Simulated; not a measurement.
**LaCl3 (ReO3 type): a single-point run**

The task is a single-point run on LaCl3 (ReO3 type). The structure is shown as the input types it.

Method: DFT PBE, scalar-relativistic, plane waves, PAW.

1 further run of the same task is left out (it didn't finish). Runs told in other sessions of the task aren't counted.

### 1 The structure to begin with

The structure is cubic, space group Pm-3m (No. 221). Conventional cell: a = 5.591 Å, b = 5.591 Å, c = 5.591 Å, α = 90.00°, β = 90.00°, γ = 90.00°. Around La (site symmetry m-3m) lie 6 Cl at 2.80 Å. Cl (site symmetry 4/mmm) has 2 La at 2.80 Å in its first shell of neighbours.

Structure file:

```
CELL_PARAMETERS angstrom
5.59056 0.00000 0.00000
0.00000 5.59056 0.00000
0.00000 0.00000 5.59056
ATOMIC_POSITIONS crystal
La 0.00000 0.00000 0.00000
Cl 0.50000 0.00000 0.00000
Cl 0.00000 0.00000 0.50000
Cl 0.00000 0.50000 0.00000
```

### 2 Running it

The input, input.yaml:

```yaml
crystal:
  lattice:
    - [5.590556703, 0.0, 0.0]
    - [0.0, 5.590556703, 0.0]
    - [0.0, 0.0, 5.590556703]
  atoms:
    - { symbol: La, position: [0.0, 0.0, 0.0] }
    - { symbol: Cl, position: [0.5, 0.0, 0.0] }
    - { symbol: Cl, position: [0.0, 0.0, 0.5] }
    - { symbol: Cl, position: [0.0, 0.5, 0.0] }
basis:
  ecutwfc: 420
  ecutrho_ratio: 4
kpoints:
  mp_grid: { grid: [6, 6, 6] }
hamiltonian:
  xc: pbe
scf:
  occupations: { method: gaussian, width: 1.0 }
  max_iter: 80
output:
  forces: true
  stress: true
```

Run with:

```
$ dft run input.yaml --threads 2 --pin off --max-ram 2662MiB --backend cpu --events-out ev --progress --plain --runs-dir out
```

**Question.** How will this run end, and is anything wrong with its input?

The program finished normally. Convergence says nothing about whether the input makes sense.

In the input, scf.occupations.width is 1.0. The width is far wider than usual, so occupations near the Fermi level are blurred and the entropy term grows.

The test: set scf.occupations.width to 0.05.

Of two timed runs behind this (inputs of 4 atoms), the shorter took 2.1 s of wall time and the longer 2.2 s, on 2 threads of Arm Neoverse V2. For example: PBE single point, 2.1 s. The hosts were shared, so the times are rough. The program was a development build.
